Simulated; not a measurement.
Computed with DFT PBE, scalar-relativistic, plane waves, PAW, and for the lanthanide a 4f-in-core norm-conserving potential. Each cell gets a short relaxation within its symmetry: 690 eV, a coarse mesh through Γ, smearing of 0.2 eV, at most 16 steps to 0.08 eV/Å and 0.8 GPa. No spin polarisation. Energies are free energies per atom, good to about 0.1 eV/atom between metallic cells, end volumes are rough, and groups of ends are read at 0.1 Å.

Two trial cells of Ho₄Ti, not yet relaxed:

A.

```yaml
crystal:
  lattice:
    - [-2.49067, 2.49067, 4.95691]
    - [2.49067, -2.49067, 4.95691]
    - [2.49067, 2.49067, -4.95691]
  atoms:
    - { symbol: Ho, position: [0.50000, 0.00000, 0.50000] }
    - { symbol: Ho, position: [0.00000, 0.50000, 0.50000] }
    - { symbol: Ho, position: [0.22770, 0.22770, 0.00000] }
    - { symbol: Ho, position: [0.77230, 0.77230, 0.00000] }
    - { symbol: Ti, position: [0.00000, 0.00000, 0.00000] }
```

B.

```yaml
crystal:
  lattice:
    - [3.57182, 0.00000, 0.00000]
    - [0.00000, 3.57182, 0.00000]
    - [0.00000, 0.00000, 9.58576]
  atoms:
    - { symbol: Ho, position: [0.50000, 0.00000, 0.50000] }
    - { symbol: Ho, position: [0.00000, 0.50000, 0.50000] }
    - { symbol: Ho, position: [0.00000, 0.00000, 0.69855] }
    - { symbol: Ho, position: [0.00000, 0.00000, 0.30145] }
    - { symbol: Ti, position: [0.00000, 0.00000, 0.00000] }
```

**Question.** Compare their energies before and after the relaxation.

**Answer.** As given, A is lower by 1.92 eV/atom. Relaxed, A is lower by 0.99 eV/atom, so the order holds. A goes from I4/mmm at 24.6 Å³/atom to I4/mmm at 29.7 Å³/atom and gains 0.60 eV/atom. B goes from P4/mmm at 24.5 Å³/atom to P4/mmm at 36.4 Å³/atom and gains 1.53 eV/atom. The closest pair in A goes from Ho–Ti at 2.26 Å to Ho–Ti at 2.68 Å. The closest pair in B goes from Ho–Ho at 2.53 Å to Ho–Ti at 2.80 Å. At the end: counting all near atoms (those within 1.25 times the shortest distance at each site; a plus sign parts nearer from farther groups; a slash parts the counts of unlike sites), A has Ho 2/1+4, Ti 6 and B has Ho 1/4, Ti 2.

The lanthanide is trivalent by construction, without f bands, f moments or other valences.

Time and hardware: of two of the runs behind this (PBE cell relaxation; inputs of 5 atoms), the shorter took 88 s of wall time and the longer 1.8 min, on one thread of AMD EPYC 7R43 (Zen 3). Launch command: `dft run input.yaml --threads 1 --pin off --max-ram 2816MiB --backend cpu --events-out ev --progress --plain --runs-dir out`. The hosts were shared with other jobs. The program was a development build.
